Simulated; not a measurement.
The elements of this relaxed trial crystal are hidden behind letters.

```
lattice vectors (Å)
   2.2290    1.2869    4.5787
  -2.2290    1.2869    4.5787
   0.0000   -2.5738    4.5787
fractional positions
X 0.0000 0.0000 0.0000
Z 0.2038 0.2038 0.2038
Z 0.5983 0.5983 0.5983
Z 0.7962 0.7962 0.7962
Z 0.4017 0.4017 0.4017
```

Computed with DFT PBE, scalar-relativistic, plane waves, PAW. Settings of the last relaxation (5-atom cell): 420 eV, 12×12×12 k points, Gaussian smearing of 0.10 eV, no spin polarisation.

```
Space group                                 : R-3m (No. 166)
Conventional cell                           : a = 4.458 Å, c = 13.736 Å
Volume per atom                             : 15.76 Å³
Density                                     : 9.10 g/cm³
Formation energy                            : −0.14 eV/atom
Gap on the 12×12×12 mesh of the 5-atom cell : 0 eV (a metal)
```

Energies are uncorrected and count from the elements' standard states at the same level.

Problem. X is a d-block element of period 4 and Z is a d-block element of period 5. Which elements are they?

Solution. X = Ti, Z = Mo, so the formula is TiMo4. Density times volume gives a mean mass of 9.10 × 15.76/1.6605 = 86.4 u per atom, and this set has 86.3 u. Among the elements that the hints allow, noble gases aside, only these give it. Ti has 8 Mo at 2.74–2.80 Å and 6 Mo at 3.13 Å; around Mo on its first site lie 7 Mo at 2.71–2.77 Å, 1 Ti at 2.80 Å, 3 Ti at 3.13 Å and 3 Mo at 3.18 Å; around Mo on its second site lie 5 Mo at 2.70–2.72 Å, 3 Ti at 2.74 Å and 6 Mo at 3.18–3.19 Å.

A later test with randomly moved atoms came back to the same energy, though modes that don't fit the test's cell weren't probed.

Wall times with 5 atoms in the input, where recorded: PBE single point, 25 s; PBE cell relaxation (2 runs), 16 s to 3.5 min each. They ran on one thread of Arm Neoverse V2. Launch command: `dft run input.yaml --threads 1 --pin off --max-ram 2560MiB --backend cpu --events-out ev --progress --plain --runs-dir out`. Each time covers all that its run computed. The hosts were shared with other jobs. The program was a development build.
